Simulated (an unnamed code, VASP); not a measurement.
## Co in VASP and in the unnamed code

```
CELL_PARAMETERS angstrom
-1.35616 1.35616 1.35616
1.35616 -1.35616 1.35616
1.35616 1.35616 -1.35616
ATOMIC_POSITIONS crystal
Co 0.00000 0.00000 0.00000
```

Alike in both runs: task single point; functional RPBE; k mesh 18 × 18 × 18; occupations fermi-dirac, width 0.1 eV; no spin polarisation.

```csv
,VASP,unnamed code
version,VASP 6.6.1,unnamed code
potentials or method,"VASP PAW PBE potentials, release 64 (Co)","plane waves (420 eV) with PAW, scalar-relativistic"
plane-wave cutoff (eV),520,420
valence electrons in the cell,9,17
```

The unnamed code gave:

| Item | Value |
| --- | --- |
| pressure (GPa) | 22.1 |

What did VASP give for the same quantities?

Pressure (GPa): 21.0.

The two sets of potentials don't hold the same shells in valence.

Caveats: so large a pressure means that the cell lies far from this level's equilibrium, or that cutoff or potentials fall short (VASP); the potentials were made for another functional, which shifts forces and pressure (VASP); the run has no spin polarisation. Spin polarisation is off, so any magnetic state and its effect on volume and gap are missing.

Cost of the runs:

- unnamed code: 1.4 s of wall time on 2 threads of an Arm Neoverse V1, started by `dft run input.yaml --threads 2 --pin off --max-ram 5120MiB --backend cpu --events-out ev --progress --plain --runs-dir out`.

Each time is that of a single run on a shared host, so it is rough. A run may also have computed things that aren't shown. The unnamed code was a development build. These times show the scale of the cost.
